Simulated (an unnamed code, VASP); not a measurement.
## YN in VASP and in the unnamed code

```
CELL_PARAMETERS angstrom
-0.03905 2.55006 2.54222
2.45178 -0.01264 2.51580
2.43833 2.51020 0.00081
ATOMIC_POSITIONS crystal
N 0.96708 0.94557 0.99979
Y 0.52892 0.56992 0.48692
```

Alike in both runs: task single point; functional PBE; k mesh 6 × 6 × 6; occupations fermi-dirac, width 0.0348 eV; no spin polarisation.

```csv
,VASP,unnamed code
version,VASP 6.6.1,unnamed code
potentials or method,"VASP PAW PBE potentials, release 64 (N, Y_sv)",PAW plane waves
plane-wave cutoff (eV),520,420
valence electrons in the cell,16,16
```

|  | VASP | unnamed code | unnamed code less VASP |
| --- | --- | --- | --- |
| gap on the k mesh at the Fermi level (eV) | 2.21 | 2.22 | +0.002 |
| pressure (GPa) | 2.8 | 3.0 | +0.11 |
| largest component of the traceless stress (GPa) | 13.35 | 13.24 | -0.105 |
| rms of the force components (eV/Å) | 1.424 | 1.417 | -0.0065 |

Atom by atom the forces differ by 0.008 eV/Å (rms over components).

Caveats: forces of over 1 eV/Å show positions far from the minimum, so gaps and moduli don't describe the material at rest. A k mesh can miss the band edges.
